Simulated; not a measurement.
Computed with an electronic-structure code, DFT PBE, scalar-relativistic, plane waves, PAW. All cells share a 420 eV cutoff and Γ-centred k meshes spaced at most about 0.3 Å⁻¹ (about 0.25 or finer for metals, 2π included). No spin polarisation.

All energies are static (0 K, no zero-point motion).

Two relaxed structures of Be2SeO2:

A.

```
Be Se O
1.0
     1.35082    0.77990   12.21198
    -1.35082    0.77990   12.21198
     0.00000   -1.55980   12.21198
Be Se O
2 1 2
Direct
  0.98398 0.98398 0.98398
  0.74932 0.74932 0.74932
  0.20001 0.20001 0.20001
  0.65065 0.65065 0.65065
  0.41604 0.41604 0.41604
```

B.

```
Be Se O
1.0
     2.70115    0.00000    0.00000
    -1.35057    2.33926    0.00000
     0.00000    0.00000   25.70927
Be Se O
4 2 4
Direct
  0.33333 0.66667 0.58352
  0.66667 0.33333 0.41648
  0.66667 0.33333 0.08352
  0.33333 0.66667 0.91648
  0.33333 0.66667 0.25000
  0.66667 0.33333 0.75000
  0.00000 0.00000 0.08350
  0.00000 0.00000 0.91650
  0.00000 0.00000 0.58350
  0.00000 0.00000 0.41650
```

Task: Which would you expect to be lower, and how large is the difference?

Result: They are level within the accuracy (under 1 meV/atom apart). A has space group R3m (No. 160), 15.4 Å³/atom and no gap on its mesh; B has space group P6_3/mmc (No. 194), 16.2 Å³/atom and no gap. In A, around Be on its first site lie 3 O at 1.56 Å; Se is surrounded by 6 Se at 2.70 Å; O on its first site has 3 Be at 1.56 Å; 2 more sites not described. In B, around Be lie 3 O at 1.56 Å; Se has 6 Se at 2.70 Å; around O lie 3 Be at 1.56 Å. Both come from invented guesses.

For metals, differences of a few meV/atom aren't resolved. Weakly bound directions are ill-defined at this level, which has no dispersion term (R3m, P6_3/mmc), and this can change margins and order among such cells. Cells relaxed within their symmetry can be saddle points.
